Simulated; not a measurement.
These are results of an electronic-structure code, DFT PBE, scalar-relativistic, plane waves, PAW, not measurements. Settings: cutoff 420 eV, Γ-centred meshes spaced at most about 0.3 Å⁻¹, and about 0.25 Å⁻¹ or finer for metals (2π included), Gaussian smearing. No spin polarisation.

Each guess is relaxed in cell and atoms at zero pressure, on a coarse mesh first where it starts far from rest and then on a converged one. The steps can't lower the symmetry of the start, but it can rise. Energies are static (0 K, no zero-point motion).

Two unrelaxed guesses for AlInAsP3:

A.

```xyz
6
Lattice="5.8482 0.0000 0.0000 -2.9241 5.0647 0.0000 0.0000 0.0000 4.2999" Properties=species:S:1:pos:R:3 pbc="T T T"
Al    0.0000    3.3765    0.0000
In    0.0000    0.0000    0.0000
P     1.4550    4.2165    2.1500
P    -1.4550    4.2165    2.1500
P     0.0000    1.6964    2.1500
As    2.9241    1.6882    0.0000
```

B.

```xyz
6
Lattice="5.1389 0.0000 0.0000 0.0000 5.1389 0.0000 0.0000 0.0000 5.6597" Properties=species:S:1:pos:R:3 pbc="T T T"
Al    0.0000    0.0000    4.2570
In    2.5695    2.5695    3.7980
P     0.0000    0.0000    0.1725
P     2.5695    2.5695    5.5612
P     2.5695    2.5695    1.6213
As    0.0000    0.0000    1.7332
```

Problem. Where do they end, and which end is lower?

Solution. B ends lower, by 153 meV/atom. A: P-6m2 at 21.2 Å³/atom → P-6m2 at 20.2 Å³/atom; B: P4mm at 24.9 Å³/atom → P4mm at 19.9 Å³/atom. The shortest distance is 2.19 Å (P–P) in the end of A and 2.26 Å (P–P) in the end of B. The end of A holds P–P units of three or more atoms (shortest 2.19 Å); the end of B holds P–P nets (shortest 2.26 Å). End of A. Conventional cell: a = 5.194 Å, c = 5.196 Å. Around Al lie 6 P at 2.89 Å, 3 As at 3.00 Å and 3 In at 3.00 Å; In is surrounded by 3 As at 3.00 Å, 3 Al at 3.00 Å and 6 P at 3.12 Å; P is surrounded by 2 P at 2.19 Å, 2 Al at 2.89 Å, 2 P at 3.00 Å and 2 In at 3.12 Å; around As lie 3 In at 3.00 Å and 3 Al at 3.00 Å. End of B. Conventional cell: a = 3.426 Å, c = 10.180 Å. Around Al lie 1 P at 2.42 Å and 4 In at 3.00 Å; In is surrounded by 4 Al at 3.00 Å, 1 P at 3.37 Å, 4 In at 3.43 Å and 4 As at 3.54 Å; around P on its first site lie 1 Al at 2.42 Å and 4 P at 2.45 Å; around As lie 4 P at 2.55 Å, 1 P at 3.40 Å, 4 As at 3.43 Å and 4 In at 3.54 Å; 2 more sites not described.

Ends held by symmetry can be saddle points. Even the lowest of the cells shown lies +0.19 eV/atom against the elements. Some candidate types were left out of the draw beforehand, so a known form may be missing.
